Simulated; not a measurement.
Input

```yaml
crystal:
  lattice:
    - [4.8065978271, 0.0, 0.0]
    - [-2.4032989136, 4.1626358241, 0.0]
    - [0.0, 0.0, 2.8607461858]
  atoms:
    - { symbol: Au, position: [0.0, 1.0, 0.0] }
    - { symbol: Au, position: [0.3333333333, 0.6666666667, 0.5] }
    - { symbol: Au, position: [0.6666666667, 0.3333333333, 0.5] }
hamiltonian:
  xc: blyp
  pseudopotentials:
    kind: paw
    paw:
      Au: "pseudopotentials/Au.paw"
basis:
  ecutwfc: 420
  fft_grid_basis: typed
kpoints:
  mp_grid: { grid: [9, 9, 12], shift: [0, 0, 0] }
magnetization:
  spin_polarized: false
scf:
  occupations: { method: fermi_dirac, width: 0.1 }
  lower_state_search: "off"
output:
  stress: true
```

Terminal output

```
Engine: dft, x86_64-unknown-linux-gnu
Pseudopotentials: kind: paw
Pseudopotential: Au, paw, valence charge 19, recommended cutoff 420 eV (normal) 
Functional definition: BLYP
  parameter beta = 0.0042
  parameter a = 0.04918
  parameter b = 0.132
  parameter c = 0.2533
  parameter d = 0.349
  exchange = b88_x(beta = beta)
  correlation = lyp_c(a = a, b = b, c = c, d = d)
Crystal: 3 atoms, lattice volume = 57.238 Å³
Basis set: ecut = 420 eV, 1125 PW (Γ), exchange–correlation on 72×72×40 points (8 copies of the dense FFT grid, shifted against one another)
Bands: 33, of which v1, the nominal top of the filled ones, is band 29 counted from 1 (28 counted from 0)
Symmetry: 24 space group operations
Space group: P6/mmm (ITA 191), of the structure as read, at distance tolerance 3.9e-5 Å
k-points: 84 of 972
Non-local potential: Au, projectors of the file, l = 0: 3, l = 1: 2, l = 2: 2, l = 3: 1
PAW form: soft (Blöchl's): semilocal exchange-correlation on the pseudo side does not see the compensation charge
PAW frozen core: Au, regenerated for the run's functional, and the local potential with it (the file was generated under x = pbe(κ = 0.804, μ = 0.2195149727645171), c = pbe(β = 0.06672455060314922))
PAW one-centre angular grid: Au, 590 points (default); XC on 64 Gauss nodes
Initial density: superposition of atomic densities (neutral atoms: chi_scale 0, normalization atom), corrected by the library's trained network
Initial wavefunctions: pseudopotential atomic-orbital guess
Functional: x = b88, c = lyp
SCF iter   1: F=—  HF=-39527.899502 eV  |F-HF|=—  |Δ(HF+E_count)|=         —  Δρ=6.37e-3  dr2=2.39e-2  ethr=1.77e-3  ⟨swp⟩=5.4  Hψ=9162  notcnv=0
SCF iter   2: F=—  HF=-39527.898708 eV  |F-HF|=—  |Δ(HF+E_count)|=   7.94e-4  Δρ=3.76e-3  dr2=7.29e-3  ethr=4.20e-5  ⟨swp⟩=1.6  Hψ=4205  notcnv=0
SCF iter   3: F=—  HF=-39527.898635 eV  |F-HF|=—  |Δ(HF+E_count)|=   7.37e-5  Δρ=9.15e-4  dr2=3.60e-4  ethr=1.28e-5  ⟨swp⟩=2.3  Hψ=3867  notcnv=0
SCF iter   4: F=—  HF=-39527.898811 eV  |F-HF|=—  |Δ(HF+E_count)|=   1.76e-4  Δρ=1.74e-4  dr2=1.20e-5  ethr=6.32e-7  ⟨swp⟩=2.1  Hψ=4029  notcnv=0
SCF iter   5: F=—  HF=-39527.898861 eV  |F-HF|=—  |Δ(HF+E_count)|=   5.02e-5  Δρ=4.96e-5  dr2=1.33e-6  ethr=2.11e-8  ⟨swp⟩=2.1  Hψ=4309  notcnv=0
SCF iter   6: F=—  HF=-39527.898862 eV  |F-HF|=—  |Δ(HF+E_count)|=   5.74e-7  Δρ=1.47e-5  dr2=1.67e-7  ethr=2.33e-9  ⟨swp⟩=2.0  Hψ=4184  notcnv=0
SCF iter   7: F=-39527.898862 eV  HF=-39527.898862 eV  |F-HF|=1.23e-8  |Δ(HF+E_count)|=   2.14e-8  Δρ=6.68e-6  dr2=3.04e-8  ethr=1.75e-10  ⟨swp⟩=4.0  Hψ=9232  notcnv=0
SCF 1 converged in 7 iterations: F = -39527.898862 eV  dr2 = 3.04e-8
SCF converged after 7 iterations
Free energy (F): -39527.898862 eV
Harris-Foulkes:  -39527.898862 eV  (|F-HF|=1.23e-8)
Internal energy: -39527.869387 eV  (E = F + TS)
E sigma→0 (E₀):  -39527.884124 eV
Entropy (-TS):   -0.029475 eV (-9.825 meV/atom)
Fermi energy:    18.201580 eV
--- Per-component energies (eV) ---
  E_band       = -736.783413
  E_kinetic    = 1814.532768
  E_local      = -5639.803369  (includes V_loc(G=0)·N_el)
  E_nonlocal   = 215.375072
  E_hartree    = 2380.351225
  E_xc         = -673.149833
  E_vxc        = -810.155751  (∫ρ·V_xc dr)
  E_paw        = -29210.276736  (= ΣΔE_a)
  E_vpaw       = -1077.449942  (= ΣTr[D̂ρ^β])
  E_aug_tail   = 0.004040  (compensation charges beyond the density's cutoff)
  E_ewald      = -8415.329429
  E_core_change = 0.426876  (= ΣΔE_core)
  E_smearing   = -0.029475  (= −TS)
  E_closure    = -0.000000  (closes the sum)
  Σ components = -39527.898862   (vs F -39527.898862, Δ=0.00e0)
--- Stress (GPa, compression-positive) ---
        4.973794       0.000000       0.000000
        0.000000       4.973794       0.000000
        0.000000       0.000000       3.245080
  P = ⅓ Tr σ = 4.3976 GPa (43.976 kbar)
```

The BLYP equation of state behind this (3 atoms in its input) needed 1.6 s (wall time) on 2 threads of AMD EPYC 9R45 (Zen 5). The host was shared, so the time is rough. The program was a development build.
